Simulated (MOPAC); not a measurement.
# PM7 on ZnSnN2: a test of settings

Aim: start from a run with usual settings and see what each changed setting does to the results.

Program: MOPAC 23.2.5. Level of theory: PM7, atoms fixed, no spin polarisation. These are calculated values, not measurements.

## Step 1: The system as given

Symmetry: R3m, No. 160, trigonal system. Conventional cell: a = 3.388 Å, b = 3.388 Å, c = 16.408 Å, α = 90.00°, β = 90.00°, γ = 120.00°. Around Zn (site symmetry 3m) lie 4 N at 2.03 to 2.11 Å. Sn (site symmetry 3m) is surrounded by 4 N at 2.01 to 2.11 Å. Around N (site symmetry 3m) lie 1 Sn at 2.01 Å and 3 Zn at 2.03 Å. Around N (site symmetry 3m) lie 1 Zn at 2.11 Å and 3 Sn at 2.11 Å.

Structure file:

```
Zn Sn N
1.0
     1.69389    0.97797    5.46918
    -1.69389    0.97797    5.46918
     0.00000   -1.95594    5.46918
Zn Sn N
1 1 2
Direct
  0.00548 0.00548 0.00548
  0.49509 0.49509 0.49509
  0.37230 0.37230 0.37230
  0.87713 0.87713 0.87713
```

The structure type (II-IV-V2 ordering on zincblende lattice) is imposed and need not be the compound's stable one.

## Step 2: The reference run

The gap of PM6 and PM7 is a difference of Hartree-Fock-like orbital energies, with no screening; it often comes out too large, and it hangs on the parameters.

Input file run.mop:

```
PM7 1SCF GRADIENTS AUX(PRECISION=6) THREADS=1
crystal as a cluster of 3x3x1 conventional cells

Zn 3.387782 1 1.955937 1 -5.379227 1
Sn 1.693891 1 0.977968 1 -2.815108 1
N 1.693891 1 0.977968 1 -4.829870 1
N 1.693891 1 0.977968 1 -12.954401 1
Zn 1.693891 1 4.889842 1 -5.379227 1
Sn 0.000000 1 3.911874 1 -2.815108 1
N 0.000000 1 3.911874 1 -4.829870 1
N 0.000000 1 3.911874 1 -12.954401 1
Zn 1.693891 1 2.933905 1 -16.317587 1
Sn 0.000000 1 1.955937 1 -13.753468 1
N 0.000000 1 1.955937 1 -15.768230 1
N 0.000000 1 1.955937 1 -7.485221 1
Zn 1.693891 1 0.977968 1 -10.848407 1
Sn -0.000000 1 -0.000000 1 -8.284288 1
N 0.000000 1 -0.000000 1 -10.299050 1
N -0.000000 1 -0.000000 1 -2.016041 1
Zn 0.000000 1 7.823748 1 -5.379227 1
Sn -1.693891 1 6.845779 1 -2.815108 1
N -1.693891 1 6.845779 1 -4.829870 1
N -1.693891 1 6.845779 1 -12.954401 1
Zn -0.000000 1 5.867811 1 -16.317587 1
Sn -1.693891 1 4.889842 1 -13.753468 1
N -1.693891 1 4.889842 1 -15.768230 1
N -1.693891 1 4.889842 1 -7.485221 1
Zn 0.000000 1 3.911874 1 -10.848407 1
Sn -1.693891 1 2.933905 1 -8.284288 1
N -1.693891 1 2.933905 1 -10.299050 1
N -1.693891 1 2.933905 1 -2.016041 1
Zn 3.387782 1 -0.000000 1 -16.317587 1
Sn -3.387782 1 7.823748 1 -13.753468 1
N -3.387782 1 7.823748 1 -15.768230 1
N -3.387782 1 7.823748 1 -7.485221 1
Zn -1.693891 1 6.845779 1 -10.848407 1
Sn -3.387782 1 5.867811 1 -8.284288 1
N -3.387782 1 5.867811 1 -10.299050 1
N -3.387782 1 5.867811 1 -2.016041 1
Zn 6.775564 1 1.955937 1 -5.379227 1
Sn 5.081673 1 0.977968 1 -2.815108 1
N 5.081673 1 0.977968 1 -4.829870 1
N 5.081673 1 0.977968 1 -12.954401 1
Zn 5.081673 1 4.889842 1 -5.379227 1
Sn 3.387782 1 3.911874 1 -2.815108 1
N 3.387782 1 3.911874 1 -4.829870 1
N 3.387782 1 3.911874 1 -12.954401 1
Zn 5.081673 1 2.933905 1 -16.317587 1
Sn 3.387782 1 1.955937 1 -13.753468 1
N 3.387782 1 1.955937 1 -15.768230 1
N 3.387782 1 1.955937 1 -7.485221 1
Zn 5.081673 1 0.977968 1 -10.848407 1
Sn 3.387782 1 -0.000000 1 -8.284288 1
N 3.387782 1 -0.000000 1 -10.299050 1
N 3.387782 1 -0.000000 1 -2.016041 1
Zn 3.387782 1 7.823748 1 -5.379227 1
Sn 1.693891 1 6.845779 1 -2.815108 1
N 1.693891 1 6.845779 1 -4.829870 1
N 1.693891 1 6.845779 1 -12.954401 1
Zn 3.387782 1 5.867811 1 -16.317587 1
Sn 1.693891 1 4.889842 1 -13.753468 1
N 1.693891 1 4.889842 1 -15.768230 1
N 1.693891 1 4.889842 1 -7.485221 1
Zn 3.387782 1 3.911874 1 -10.848407 1
Sn 1.693891 1 2.933905 1 -8.284288 1
N 1.693891 1 2.933905 1 -10.299050 1
N 1.693891 1 2.933905 1 -2.016041 1
Zn 6.775564 1 -0.000000 1 -16.317587 1
Sn 0.000000 1 7.823748 1 -13.753468 1
N 0.000000 1 7.823748 1 -15.768230 1
N 0.000000 1 7.823748 1 -7.485221 1
Zn 1.693891 1 6.845779 1 -10.848407 1
Sn -0.000000 1 5.867811 1 -8.284288 1
N 0.000000 1 5.867811 1 -10.299050 1
N -0.000000 1 5.867811 1 -2.016041 1
Zn 0.000000 1 1.955937 1 -5.379227 1
Sn 8.469456 1 0.977968 1 -2.815108 1
N 8.469456 1 0.977968 1 -4.829870 1
N 8.469456 1 0.977968 1 -12.954401 1
Zn -1.693891 1 4.889842 1 -5.379227 1
Sn 6.775564 1 3.911874 1 -2.815108 1
N 6.775564 1 3.911874 1 -4.829870 1
N 6.775564 1 3.911874 1 -12.954401 1
Zn -1.693891 1 2.933905 1 -16.317587 1
Sn 6.775564 1 1.955937 1 -13.753468 1
N 6.775564 1 1.955937 1 -15.768230 1
N 6.775564 1 1.955937 1 -7.485221 1
Zn 8.469456 1 0.977968 1 -10.848407 1
Sn 6.775564 1 -0.000000 1 -8.284288 1
N 6.775564 1 -0.000000 1 -10.299050 1
N 6.775564 1 -0.000000 1 -2.016041 1
Zn -3.387782 1 7.823748 1 -5.379227 1
Sn 5.081673 1 6.845779 1 -2.815108 1
N 5.081673 1 6.845779 1 -4.829870 1
N 5.081673 1 6.845779 1 -12.954401 1
Zn -3.387782 1 5.867811 1 -16.317587 1
Sn 5.081673 1 4.889842 1 -13.753468 1
N 5.081673 1 4.889842 1 -15.768230 1
N 5.081673 1 4.889842 1 -7.485221 1
Zn 6.775564 1 3.911874 1 -10.848407 1
Sn 5.081673 1 2.933905 1 -8.284288 1
N 5.081673 1 2.933905 1 -10.299050 1
N 5.081673 1 2.933905 1 -2.016041 1
Zn 0.000000 1 -0.000000 1 -16.317587 1
Sn 3.387782 1 7.823748 1 -13.753468 1
N 3.387782 1 7.823748 1 -15.768230 1
N 3.387782 1 7.823748 1 -7.485221 1
Zn 5.081673 1 6.845779 1 -10.848407 1
Sn 3.387782 1 5.867811 1 -8.284288 1
N 3.387782 1 5.867811 1 -10.299050 1
N 3.387782 1 5.867811 1 -2.016041 1
Tv -5.081673 1 8.801716 1 -0.000000 1
Tv 10.163347 1 0.000000 1 0.000000 1
Tv 0.000000 1 -0.000000 1 -16.407540 1
```

Command:

```sh
$ mopac run.mop
```

Output (excerpt; [...] marks lines left out):

```text
[...]
           Empirical Formula: N54 Zn27 Sn27  =   108 atoms
[...]
     SCF FIELD WAS ACHIEVED
[...]
                                                       MOPAC v23.2.5 Linux
          FINAL HEAT OF FORMATION =       5557.69151 KCAL/MOL =   23253.38127 KJ/MOL
          H.o.F. per unit cell    =        205.84043 KCAL, for 27 unit cells, unit cell = N2 Zn1 Sn1
          GRADIENT NORM           =       2420.25512          =       232.88917 PER ATOM
          IONIZATION POTENTIAL    =          3.273554 EV
          HOMO LUMO ENERGIES (EV) =         -3.274 -0.657
          NO. OF FILLED LEVELS    =        216
          MOLECULAR WEIGHT        =       5726.2518         POINT GROUP:  C1
          VOLUME OF UNIT CELL     =       1467.735 CUBIC ANGSTROMS
          DENSITY                 =          6.478 GRAMS/CC
                              A   =         10.163 ANGSTROMS
                              B   =         10.163 ANGSTROMS
                              C   =         16.408 ANGSTROMS
[...]
                             CARTESIAN COORDINATES
   1   Zn        3.387782000     1.955937000    -5.379227000
   2   Sn        1.693891000     0.977968000    -2.815108000
   3    N        1.693891000     0.977968000    -4.829870000
   4    N        1.693891000     0.977968000   -12.954401000
   5   Zn        1.693891000     4.889842000    -5.379227000
   6   Sn        0.000000000     3.911874000    -2.815108000
   7    N        0.000000000     3.911874000    -4.829870000
   8    N        0.000000000     3.911874000   -12.954401000
   9   Zn        1.693891000     2.933905000   -16.317587000
  10   Sn        0.000000000     1.955937000   -13.753468000
  11    N        0.000000000     1.955937000   -15.768230000
  12    N        0.000000000     1.955937000    -7.485221000
  13   Zn        1.693891000     0.977968000   -10.848407000
[...]
              NET ATOMIC CHARGES AND DIPOLE CONTRIBUTIONS
  ATOM NO.   TYPE          CHARGE      No. of ELECS.   s-Pop       p-Pop
    1         Zn           0.725056        1.2749     0.75904     0.51590
    2         Sn           1.282790        2.7172     0.77638     1.94083
    3          N          -0.948082        5.9481     1.76586     4.18223
    4          N          -0.995626        5.9956     1.72054     4.27509
    5         Zn           0.725037        1.2750     0.75908     0.51589
    6         Sn           1.282824        2.7172     0.77636     1.94081
    7          N          -0.948160        5.9482     1.76583     4.18233
    8          N          -0.995696        5.9957     1.72051     4.27518
    9         Zn           0.714470        1.2855     0.75452     0.53101
   10         Sn           1.279996        2.7200     0.77790     1.94210
   11          N          -1.024734        6.0247     1.74438     4.28035
   12          N          -1.048272        6.0483     1.72233     4.32594
[...]
 * JOB ENDED NORMALLY *
[...]
```

It took 2 min on 1 thread of Intel Xeon at 2.60GHz (Ice Lake), shared host; peak memory 0.061 GiB.

Gap 2.62 eV. The 108 atoms of the cluster fold only a few k-points onto the zone centre, so gap and energy may not be converged in the cluster's size. The energy is far off (a heat of formation of +51 kcal/mol an atom): the parameters don't suit this compound.

## Step 3: Change: method = RM1

Changes to run.mop since step 2:

```diff
@@ -1,2 +1,2 @@
-PM7 1SCF GRADIENTS AUX(PRECISION=6) THREADS=1
+RM1 1SCF GRADIENTS AUX(PRECISION=6) THREADS=1
 crystal as a cluster of 3x3x1 conventional cells
```

Command:

```sh
$ mopac run.mop
```

Output:

```text
[... start of the log left out ...]
   101        Zn          0.0000     -0.0000    -16.3176
   102        Sn          3.3878      7.8237    -13.7535
   103         N          3.3878      7.8237    -15.7682
   104         N          3.3878      7.8237     -7.4852
   105        Zn          5.0817      6.8458    -10.8484
   106        Sn          3.3878      5.8678     -8.2843
   107         N          3.3878      5.8678    -10.2990
   108         N          3.3878      5.8678     -2.0160

  N: (RM1): G.B. ROCHA, R.O. FREIRE, A.M.SIMAS, J.J.P. STEWART, J. COMP. CHEM. 27, 1101 (2006)
 DATA ARE NOT AVAILABLE FOR ELEMENT NO. 30
 DATA ARE NOT AVAILABLE FOR ELEMENT NO. 50

          SOME ELEMENTS HAVE BEEN SPECIFIED FOR WHICH
          NO PARAMETERS ARE AVAILABLE.  CALCULATION STOPPED.

          Parameters for some elements are missing

           Empirical Formula: N54 Zn27 Sn27  =   108 atoms

 ******************************************************************************
 *                                                                            *
 *     Error and normal termination messages reported in this calculation     *
 *                                                                            *
 * Parameters for some elements are missing                                   *
 * JOB ENDED NORMALLY                                                         *
 *                                                                            *
 ******************************************************************************

 TOTAL JOB TIME:             0.00 SECONDS

 == MOPAC DONE ==
```

Wall time 0.05 s (1 thread of Intel Xeon at 2.60GHz (Ice Lake), shared host); peak memory 0.012 GiB.

The program refused the job: «Parameters for some elements are missing».

## Step 4: Change: method = AM1

Changes to run.mop since step 3:

```diff
@@ -1,2 +1,2 @@
-RM1 1SCF GRADIENTS AUX(PRECISION=6) THREADS=1
+AM1 1SCF GRADIENTS AUX(PRECISION=6) THREADS=1
 crystal as a cluster of 3x3x1 conventional cells
```

Command:

```sh
$ mopac run.mop
```

Output (excerpt; [...] marks lines left out):

```text
[...]
           Empirical Formula: N54 Zn27 Sn27  =   108 atoms
[...]
     SCF FIELD WAS ACHIEVED
[...]
                                                       MOPAC v23.2.5 Linux
          FINAL HEAT OF FORMATION =       2775.21870 KCAL/MOL =   11611.51506 KJ/MOL
          H.o.F. per unit cell    =        102.78588 KCAL, for 27 unit cells, unit cell = N2 Zn1 Sn1
          GRADIENT NORM           =        879.89648          =       84.66808 PER ATOM
          IONIZATION POTENTIAL    =          2.646993 EV
          HOMO LUMO ENERGIES (EV) =         -2.647  3.811
          NO. OF FILLED LEVELS    =        216
          MOLECULAR WEIGHT        =       5726.2518         POINT GROUP:  C1
          VOLUME OF UNIT CELL     =       1467.735 CUBIC ANGSTROMS
          DENSITY                 =          6.478 GRAMS/CC
                              A   =         10.163 ANGSTROMS
                              B   =         10.163 ANGSTROMS
                              C   =         16.408 ANGSTROMS
[...]
              NET ATOMIC CHARGES AND DIPOLE CONTRIBUTIONS
  ATOM NO.   TYPE          CHARGE      No. of ELECS.   s-Pop       p-Pop
    1         Zn           0.477199        1.5228     0.56119     0.96161
    2         Sn           1.639306        2.3607     1.18036     1.18033
    3          N          -0.961560        5.9616     1.59011     4.37145
    4          N          -1.155051        6.1551     1.61587     4.53919
    5         Zn           0.477247        1.5228     0.56108     0.96168
    6         Sn           1.641424        2.3586     1.17958     1.17900
    7          N          -0.962075        5.9621     1.59008     4.37200
    8          N          -1.155362        6.1554     1.61578     4.53959
    9         Zn           0.477233        1.5228     0.56111     0.96166
   10         Sn           1.639960        2.3600     1.18010     1.17994
   11          N          -0.961594        5.9616     1.59015     4.37145
   12          N          -1.154575        6.1546     1.61589     4.53868
[...]
 * JOB ENDED NORMALLY *
[...]
```

Wall time 6 s (1 thread of Intel Xeon at 2.60GHz (Ice Lake), shared host); peak memory 0.044 GiB.

Totals of another method or basis aren't compared here. The energy is far off (a heat of formation of +26 kcal/mol an atom): the parameters don't suit this compound.

(Continued in part 2 of 2.)
